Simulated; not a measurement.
Zr₃SnO₈ on the sites of tetragonal HfO2 (relaxed group Pmm2) was put through the program (plane waves). It starts from the PBE minimum.

Starting structure:
```
CELL_PARAMETERS angstrom
3.59528 0.00000 0.00000
0.00000 7.28587 0.00000
0.00000 0.00000 5.36067
ATOMIC_POSITIONS crystal
Zr 0.50000 0.00000 0.50660
Zr 0.00000 0.75276 0.00117
O 0.50000 0.74848 0.31428
O 0.00000 0.00000 0.19575
O 0.00000 0.00000 0.69330
O 0.50000 0.75753 0.81541
Sn 0.50000 0.50000 0.48870
Zr 0.00000 0.24724 0.00117
O 0.50000 0.25152 0.31428
O 0.00000 0.50000 0.17333
O 0.00000 0.50000 0.68060
O 0.50000 0.24247 0.81541
```

The log, with set-up remarks and timings taken out:
```
Crystal: 12 atoms, lattice volume = 140.421 Å³
Basis set: ecut = 500 eV, 3589 PW (Γ)
Bands: 61, of which v1, the nominal top of the filled ones, is band 49 counted from 1 (48 counted from 0)
Symmetry: 4 space group operations
Space group: Pmm2 (ITA 25)
k-points: 36 of 96 (time reversal used)
preconditioner: auto → Resta (q_TF=auto, 2.570 Å⁻¹)  ε∞=3.8  [insulator: Δε(μ)=3.375 eV  σ=0.020 eV  ℏωp=30.1 eV]
relax step 1: F+E_penalty+E_count = -23190.00097882 eV  max|allowed force component| = 3.035e-1 eV/Å  Δτ_max = 0.0000 Å  P = -4.933 GPa  Ω = 140.421 Å³
relax step 2: F+E_penalty+E_count = -23190.05966271 eV  max|allowed force component| = 1.064e-1 eV/Å  Δτ_max = 0.0284 Å  P = +1.437 GPa  Ω = 135.975 Å³
relax step 3: F+E_penalty+E_count = -23190.06314855 eV  max|allowed force component| = 5.234e-2 eV/Å  Δτ_max = 0.0039 Å  P = +0.116 GPa  Ω = 136.775 Å³
relax step 4: F+E_penalty+E_count = -23190.06424475 eV  max|allowed force component| = 4.285e-2 eV/Å  Δτ_max = 0.0016 Å  P = -0.114 GPa  Ω = 136.852 Å³
relax step 5: F+E_penalty+E_count = -23190.06409159 eV  max|allowed force component| = 5.730e-2 eV/Å  Δτ_max = 0.0180 Å  P = -0.183 GPa  Ω = 136.530 Å³  (rejected)
relax step 6: F+E_penalty+E_count = -23190.06518748 eV  max|allowed force component| = 2.233e-2 eV/Å  Δτ_max = 0.0090 Å  P = -0.027 GPa  Ω = 136.670 Å³
relax step 7: F+E_penalty+E_count = -23190.06513412 eV  max|allowed force component| = 4.849e-2 eV/Å  Δτ_max = 0.0082 Å  P = -0.006 GPa  Ω = 136.631 Å³  (rejected)
relax step 8: F+E_penalty+E_count = -23190.06531556 eV  max|allowed force component| = 1.602e-2 eV/Å  Δτ_max = 0.0030 Å  P = +0.001 GPa  Ω = 136.632 Å³
relax step 9: F+E_penalty+E_count = -23190.06533346 eV  max|allowed force component| = 3.431e-3 eV/Å  Δτ_max = 0.0007 Å  P = +0.006 GPa  Ω = 136.633 Å³
relax step 10: F+E_penalty+E_count = -23190.06265497 eV  max|allowed force component| = 3.421e-3 eV/Å  Δτ_max = 0.0000 Å  P = +0.019 GPa  Ω = 136.633 Å³  (SCF on a basis re-selected at this cell)
Free energy (F): -23190.062655 eV
Fermi energy:    12.133561 eV
--- Per-component energies (eV) ---
  E_band       = -339.468736
  E_kinetic    = 2609.939595
  E_local      = -4848.755407
  E_nonlocal   = 574.615874
  E_hartree    = 1866.547417
  E_xc         = -1434.606926
  E_vxc        = -1590.267166
  E_paw        = -14360.627642
  E_vpaw       = -915.422602
  E_vtau       = 97.317706
  E_ewald      = -7597.169278
  E_core_change = -0.014432
--- Forces (eV/Å), atoms counted from 1 ---
  atom   1  Zr      0.00000      0.00000    -0.00232
  atom   2  Zr      0.00000      0.00059      0.00074
  atom   3  O       0.00000      0.00062      0.00175
  atom   4  O       0.00000      0.00000    -0.00162
  atom   5  O       0.00000      0.00000      0.00201
  atom   6  O       0.00000      0.00055    -0.00126
  atom   7  Sn      0.00000      0.00000    -0.00206
  atom   8  Zr      0.00000    -0.00059      0.00074
  atom   9  O       0.00000    -0.00062      0.00175
  atom  10  O       0.00000      0.00000    -0.00190
  atom  11  O       0.00000      0.00000      0.00342
  atom  12  O       0.00000    -0.00055    -0.00126
--- Stress (GPa, compression-positive) ---
        0.030359       0.000000       0.000000
        0.000000       0.009556       0.000000
        0.000000       0.000000       0.018057
  P = ⅓ Tr σ = 0.0193 GPa (0.193 kbar)
--- Relaxed structure (9 steps of the walk, 7 accepted, 1 SCFs on fresh bases) ---
  F+E_penalty+E_count = -23190.06265497 eV   max|allowed force component| = 3.421e-3 eV/Å
  cell:  # Å, volume = 136.6326 Å³
    - [3.576228, 0.000000, 0.000000]
    - [0.000000, 7.218724, 0.000000]
    - [0.000000, 0.000000, 5.292598]
  atoms:
    - { symbol: Zr, position: [0.500000, 0.000000, 0.505839] }
    - { symbol: Zr, position: [0.000000, 0.751919, 0.000904] }
    - { symbol: O, position: [0.500000, 0.746894, 0.312128] }
    - { symbol: O, position: [0.000000, 0.000000, 0.199627] }
    - { symbol: O, position: [0.000000, 0.000000, 0.697541] }
    - { symbol: O, position: [0.500000, 0.754544, 0.810921] }
    - { symbol: Sn, position: [0.500000, 0.500000, 0.491862] }
    - { symbol: Zr, position: [0.000000, 0.248081, 0.000904] }
    - { symbol: O, position: [0.500000, 0.253106, 0.312128] }
    - { symbol: O, position: [0.000000, 0.500000, 0.177143] }
    - { symbol: O, position: [0.000000, 0.500000, 0.680082] }
    - { symbol: O, position: [0.500000, 0.245456, 0.810921] }
```

Question: What input produced it? Give the YAML.

Answer:
```yaml
crystal:
  # lattice and atoms as above
kpoints:
  mp_grid: { grid: [6, 4, 4] }
hamiltonian:
  xc: r2scan
scf:
  occupations: { method: fermi_dirac, width: 0.02 }
relax:
  f_tol: 0.005
  cell: {}
```
The term E_vtau belongs to a meta-GGA, which reads the kinetic-energy density. The relax steps with a changing cell volume need the relax block with cell. The lines shown narrow the functional down without fixing it; this is the one that was run. Keys that only write grids to files are left aside. This is the file that was run, less any keys that only write grids; thresholds and some counts can't be read off the log exactly.

Wall time 82 s on 1 × NVIDIA H100 80GB HBM3 with 2 threads of AMD EPYC 7R13 Processor (Zen 3), with other jobs on the host, load about 1.6 per core; peak host memory 1.5 GiB.

Note: simulated data, non-magnetic, for a generated structure that need not be the stable one.
